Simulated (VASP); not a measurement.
# CdS, band structure: which settings are enough?

CdS, sheet, 2 atoms in the cell. LDA; PAW potentials Cd, S (LDA set). VASP 6.6.1.

Wanted: band energies at the path's corners within 0.1 eV; smallest gap over path and mesh within 0.05 eV.

What the run is for: bands; Route: KPOINTS_OPT.

Caution: the series after EDIFF ran at its loose choice, so their scatter is partly unfinished convergence.

Band energies at the path's corners: the two highest filled and two next bands alone, counted from the valence top.

POSCAR:
```
CdS
1.0
    4.2611695877      0.0000000000      0.0000000000
   -2.1305847939     -3.6902811128      0.0000000000
    0.0000000000      0.0000000000    -16.0486612573
Cd S
1 1
Direct
    0.0000000000      0.0000000000      0.5015160535
    0.3333333333      0.6666666667      0.4984839465
```

The series start from Plane-wave cutoff (eV): 320; k-point mesh: 5 × 5 × 1; Electronic threshold (eV): 1e-6; Precision mode (PREC): Accurate; Bands in all (NBANDS): 21. Each series keeps the choices made before it, and each single choice may use up half of a tolerance.

## Plane-wave cutoff (eV)

| Plane-wave cutoff (eV) | Band energies at the path's corners, largest deviation (eV) | Smallest gap over path and mesh (eV) |
|---|---|---|
| 220 | 0.02 | 1.423 |
| 280 | 0.01 | 1.420 |
| 320 | 0.01 | 1.421 |
| 360 | 0.00 | 1.423 |
| 440 | 0.00 | 1.426 |
| 550 (reference) | 0.00 | 1.427 |

Chosen: 220, the loosest value from which every tighter one stays within half of the tolerance.

## k-point mesh

| k-point mesh | Band energies at the path's corners, largest deviation (eV) | Smallest gap over path and mesh (eV) |
|---|---|---|
| 2 × 2 × 1 | 0.25 | 1.242 |
| 3 × 3 × 1 | 0.07 | 1.380 |
| 4 × 4 × 1 | 0.03 | 1.411 |
| 5 × 5 × 1 | 0.01 | 1.423 |
| 6 × 6 × 1 | 0.00 | 1.427 |
| 8 × 8 × 1 (reference) | 0.00 | 1.430 |

Chosen: 4 × 4 × 1.

## Electronic threshold (eV)

| Electronic threshold (eV) | Band energies at the path's corners, largest deviation (eV) | Smallest gap over path and mesh (eV) |
|---|---|---|
| 0.001 | 0.06 | 1.407 |
| 0.0001 | 0.03 | 1.401 |
| 1e-5 | 0.03 | 1.401 |
| 1e-6 | 0.00 | 1.411 |
| 1e-7 (reference) | 0.00 | 1.411 |

Chosen: 0.0001.

## Precision mode (PREC)

| Precision mode (PREC) | Band energies at the path's corners, largest deviation (eV) | Smallest gap over path and mesh (eV) | Time (s) |
|---|---|---|---|
| SingleN | 0.02 | 1.401 | 6.0 |
| Normal | 0.02 | 1.401 | 6.1 |
| Accurate (reference) | 0.00 | 1.401 | 13 |

Chosen: SingleN.

## Bands in all (NBANDS)

| Bands in all (NBANDS) | Band energies at the path's corners, largest deviation (eV) | Smallest gap over path and mesh (eV) | Time (s) |
|---|---|---|---|
| 11 | 0.00 | 1.401 | 3.8 |
| 12 | 0.00 | 1.401 | 4.0 |
| 13 | 0.00 | 1.402 | 4.3 |
| 15 | 0.00 | 1.402 | 4.7 |
| 21 | 0.00 | 1.401 | 6.0 |
| 31 (reference) | 0.00 | 1.400 | 8.9 |

Chosen: 11.

## All choices together

| Input | Band energies at the path's corners, largest deviation (eV) | Smallest gap over path and mesh (eV) |
|---|---|---|
| the program's defaults (naive) | 0.03 | 1.410 |
| chosen settings | 0.05 | 1.401 |
| reference settings throughout | 0.00 | 1.434 |

The tolerance is met.

## The input

INCAR:
```
ALGO = Normal
DIPOL = 0.5 0.5 0.500
EDIFF = 1E-4
EFERMI = MIDGAP
ENCUT = 220
GGA = CA
GGA_COMPAT = False
IDIPOL = 3
ISMEAR = 0
LASPH = True
LCHARG = False
LDIPOL = True
LREAL = False
LWAVE = False
NBANDS = 11
NELM = 120
NELMDL = -8
PREC = SingleN
SIGMA = 0.03
```

KPOINTS:
```
Automatic mesh
0
Gamma
  4 4 1
  0 0 0
```

KPOINTS_OPT:
```
path GMKGALHA,LM,KH
5
line-mode
reciprocal
 0.0000000000  0.0000000000  0.0000000000  G
 0.5000000000  0.0000000000  0.0000000000  M

 0.5000000000  0.0000000000  0.0000000000  M
 0.3333333333  0.3333333333  0.0000000000  K

 0.3333333333  0.3333333333  0.0000000000  K
 0.0000000000  0.0000000000  0.0000000000  G

 0.0000000000  0.0000000000  0.0000000000  G
 0.0000000000  0.0000000000  0.5000000000  A

 0.0000000000  0.0000000000  0.5000000000  A
 0.5000000000  0.0000000000  0.5000000000  L

 0.5000000000  0.0000000000  0.5000000000  L
 0.3333333333  0.3333333333  0.5000000000  H

 0.3333333333  0.3333333333  0.5000000000  H
 0.0000000000  0.0000000000  0.5000000000  A

 0.5000000000  0.0000000000  0.5000000000  L
 0.5000000000  0.0000000000  0.0000000000  M

 0.3333333333  0.3333333333  0.0000000000  K
 0.3333333333  0.3333333333  0.5000000000  H
```

Commands:
```
cat potpaw_LDA.64/Cd/POTCAR potpaw_LDA.64/S/POTCAR > POTCAR
mpirun -np 1 vasp_std > vasp.out
```

The naive input happens to agree within the tolerance here, in 23 s.

Limits: LDA gaps are mostly well below measured ones; the sheet's bonds weren't relaxed; path segments along the third axis mean nothing for it; 5 points a segment give these numbers, but are too few to draw the bands.

The chosen input took VASP 6.6.1 3.8 s on 1 core (AMD EPYC 9R45 (Zen 5)), a shared host.
